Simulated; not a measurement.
**Relaxing an invented InSb2As3 structure**

The calculation used an electronic-structure code, DFT PBE, scalar-relativistic, plane waves, PAW. Cutoff 420 eV, Gaussian smearing, Γ-centred meshes. Cell and atoms relax first on a coarse mesh, the cell is then made exact in the group found at 0.06 to 0.08 Å, and last on a converged mesh; the steps can't lower the symmetry of their start. No spin polarisation.

The guess for InSb2As3 was proposed by analogy with related compounds (P3m1, No. 156). Its size is a guess.

Space group P3m1 (No. 156). a = 4.000 Å, b = 4.000 Å, c = 10.830 Å, α = 90.00°, β = 90.00°, γ = 120.00°
| atom | site | symmetry | x | y | z |
| --- | --- | --- | --- | --- | --- |
| In | 1a | 3m. | 0.0000 | 0.0000 | 0.0000 |
| Sb | 1c | 3m. | 0.6667 | 0.3333 | 0.3330 |
| Sb | 1b | 3m. | 0.3333 | 0.6667 | 0.6670 |
| As | 1a | 3m. | 0.0000 | 0.0000 | 0.4630 |
| As | 1b | 3m. | 0.3333 | 0.6667 | 0.1300 |
| As | 1c | 3m. | 0.6667 | 0.3333 | 0.7970 |

Energies over the elements count from the elements' standard structures at the same level, with no fitted energy shifts.

Problem. Describe the relaxed structure.

Solution. The symmetry goes from P3m1 (No. 156) to P-3m1 (No. 164). The volume per atom shrinks by 1.3 %, from 25.0 to 24.7 Å³. The shortest distance goes from 2.70 Å (In–As and Sb–As) to 2.90 Å (Sb–As). The end is written in a standard setting, so origin, axes and order of atoms can differ from the start's. Conventional cell: a = 4.114 Å, c = 10.102 Å. In has 6 As at 2.92 Å; Sb is surrounded by 6 As at 2.90–2.92 Å; As on a site of symmetry -3m has 6 Sb at 2.92 Å; As on a site of symmetry 3m is surrounded by 3 Sb at 2.90 Å and 3 In at 2.92 Å.

```cif
data_structure
_symmetry_space_group_name_H-M 'P-3m1'
_symmetry_Int_Tables_number 164
_cell_length_a 4.1139
_cell_length_b 4.1139
_cell_length_c 10.1020
_cell_angle_alpha 90.000
_cell_angle_beta 90.000
_cell_angle_gamma 120.000
_cell_volume 148.06
loop_
_atom_site_label
_atom_site_type_symbol
_atom_site_symmetry_multiplicity
_atom_site_Wyckoff_symbol
_atom_site_fract_x
_atom_site_fract_y
_atom_site_fract_z
_atom_site_occupancy
In1 In 1 b 0.00000 0.00000 0.50000 1
Sb1 Sb 2 d 0.66667 0.33333 0.83139 1
As1 As 1 a 0.00000 0.00000 0.00000 1
As2 As 2 d 0.33333 0.66667 0.66729 1
```

Problem. Give its energy and gap.

Solution. The formation energy is +0.02 eV/atom and the gap on the 12×12×4 mesh of the 6-atom cell is 0 eV (a metal).

The formation energy is too near zero to say whether this cell lies below the elements.

The last run used Gaussian smearing of 0.10 eV. For metals, differences of a few meV/atom aren't resolved. These runs have no spin–orbit coupling, which can matter for Sb. The reference form of As is held partly by dispersion forces, which this level lacks. Symmetry constrained the relaxation, so the result can be a saddle point. Another cell of the same search, in Cm, lies 30 meV/atom lower, so this cell isn't the stable form at this level.

Time and hardware: 3 of the runs behind this (PBE cell relaxation; inputs of 6 atoms) needed 52 s to 4.2 min of wall time each, on 1 to 4 threads of Intel Xeon Platinum 8488C (Sapphire Rapids). Launch command of the longest: `dft run input.yaml --threads 1 --pin off --max-ram 2560MiB --backend cpu --events-out ev --progress --plain --runs-dir out`. The hosts were shared, and the program was a development build.
